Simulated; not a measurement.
Structure: AlGaN2 as one 4-atom ordering (P-4m2) on the zincblende lattice, at its r2SCAN minimum. It is tetragonal, P-4m2 (No. 115); conventional cell a = 3.138 Å, c = 4.423 Å, 10.89 Å³ an atom. Around Al lie 4 N at 1.89 Å; around N lie 2 Al at 1.89 Å and 2 Ga at 1.95 Å; around Ga lie 4 N at 1.95 Å.

4 runs of a plane-wave code on this cell differ in the functional (and in the settings that go with it). Levels are in eV from each run's valence top; v1 is the last filled band, c1 the first empty one.

Run A, mean stress -0.3 GPa (compression positive):
```tsv
point	v5	v3	v1	c1	c2	c3
Γ	-2.52	-0.21	0.00	4.16	4.73	9.11
X	-4.86	-3.08	-0.68	8.63	8.84	9.54
M	-5.43	-2.44	-2.40	4.49	4.49	7.92
Z	-2.74	-1.72	-1.05	6.58	6.81	9.67
```

Run B, mean stress +5.4 GPa (compression positive):
```tsv
point	v5	v3	v1	c1	c2	c3
Γ	-2.32	-0.23	0.00	2.85	3.59	7.66
X	-4.45	-2.86	-0.67	7.13	7.18	8.07
M	-4.95	-2.26	-2.26	3.33	3.33	6.38
Z	-2.54	-1.56	-0.98	5.26	5.39	8.00
```

Run C, mean stress -0.4 GPa (compression positive):
```tsv
point	v5	v3	v1	c1	c2	c3
Γ	-2.54	-0.21	0.00	4.87	5.46	9.85
X	-4.90	-3.11	-0.69	9.39	9.61	10.29
M	-5.47	-2.45	-2.41	5.22	5.22	8.66
Z	-2.77	-1.74	-1.06	7.32	7.56	10.43
```

Run D, mean stress 0.0 GPa (compression positive):
```tsv
point	v5	v3	v1	c1	c2	c3
Γ	-2.39	-0.21	0.00	3.37	4.09	8.39
X	-4.54	-2.90	-0.67	7.80	7.84	8.74
M	-5.03	-2.32	-2.32	3.85	3.85	7.04
Z	-2.58	-1.62	-0.99	5.83	5.99	8.73
```

Question: Match the runs to PBE, r2SCAN, HSE06, PBE0.

Answer: A is HSE06, B is PBE, C is PBE0, D is r2SCAN. In order of the gap: PBE 2.85, r2SCAN 3.37, HSE06 4.16, PBE0 4.87 eV. The stress vanishes for r2SCAN, which relaxed the cell.

Spin-unpolarised throughout. Whether this structure exists isn't addressed.

The stress of a hybrid is loosely converged in these runs.

The meshes of the hybrids are coarse, so their gaps aren't converged to the digits shown.

Wall time of the runs with 4 atoms in the input: PBE band structure, 3.6 s; r2SCAN single point, 6.2 s; PBE relaxation, 16 s; r2SCAN relaxation, 19 s; PBE0 single point, 42 s; HSE06 single point, 44 s. They ran on 2 threads of Arm Neoverse V2. Launch command: `dft run input.yaml --threads 2 --pin off --max-ram 2211MiB --backend cpu --events-out ev --progress --plain --runs-dir out`. This isn't a like-for-like benchmark. The hosts were shared, so the times are rough. The program was a development build.
